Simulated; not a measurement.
A Ti vacancy in rutile TiO2, 71 atoms, charge −1

All numbers come from an electronic-structure code (PAW, plane waves, no spin–orbit coupling) at the single k point (¼, ¼, ¼) without its symmetry partners. The atoms were relaxed with PBEsol in a fixed cell; other functionals are single points on those atoms unless said otherwise. The valence top and gap of the host come from its small cell on a dense mesh, with the band extrema sought between the mesh points, lined up by the mean potential, PBEsol gap 1.87 eV, r²SCAN gap 2.24 eV. The charge correction uses an assumed dielectric constant of 100.

Cell: a = 9.183 Å, b = 9.183 Å, c = 8.817 Å, α = 90.00°, β = 90.00°, γ = 90.00°.

Nearest atoms after relaxation, from the placed atom (for vacancies from the middle of the vacant sites): O at 2.04 Å, O at 2.05 Å, O at 2.14 Å, O at 2.14 Å, O at 2.16 Å, O at 2.18 Å, Ti at 2.83 Å, Ti at 2.84 Å.

Chemical potentials μ are those of reference phases of the elements at zero temperature by the same functional (the usual solids, diamond for C, grey Sn, and the molecules H2, N2, O2, F2, Cl2, Br2 and S8).

| functional | E(defect) − E(host) − Σ nμ + q·E_VBM (eV) | monopole (eV) | alignment (eV) | formation energy at E_F = VBM (eV) | moment (μB) | wall time, shared host |
| --- | --- | --- | --- | --- | --- | --- |
| PBEsol | 13.79 | 0.02 | 0.37 | 14.18 | 1.0 | 56 s on NVIDIA H100 (relaxation) |

Question: Estimate the formation energy and moment that r²SCAN gives on these atoms.

Answer: 15.75 eV at E_F = VBM (15.35 eV before the monopole term 0.02 eV and the alignment 0.38 eV), moment 1.0 μB.

r²SCAN one-electron levels near the gap (the ten most localised at most), from the host's valence top, not corrected for the charge's images:

```tsv
level (eV)	spin	filling	atoms sharing it	element of the atom with most weight
-0.29	up	0.00	46.8	spread
-0.20	down	0.00	44.7	spread
2.28	down	0.00	12.7	Ti
2.29	up	0.00	12.7	Ti
2.37	up	0.00	18.7	Ti
2.37	down	0.00	18.8	Ti
2.48	down	0.00	22.3	spread
2.49	up	0.00	22.1	spread
```

The charge may sit partly in a band of the host, at the cell's one k point and not at the band edge; then the formation energy is too high and the charge correction doesn't apply as it stands.

PBEsol tends to spread a hole over several anions where a hybrid would trap it on one, and single points on PBEsol atoms lack that distortion.

All elements are taken at their own reference at once; growth conditions shift these energies, within the limits that competing phases set.

One k point and a cell of this size can leave errors of several tenths of an eV in such numbers.
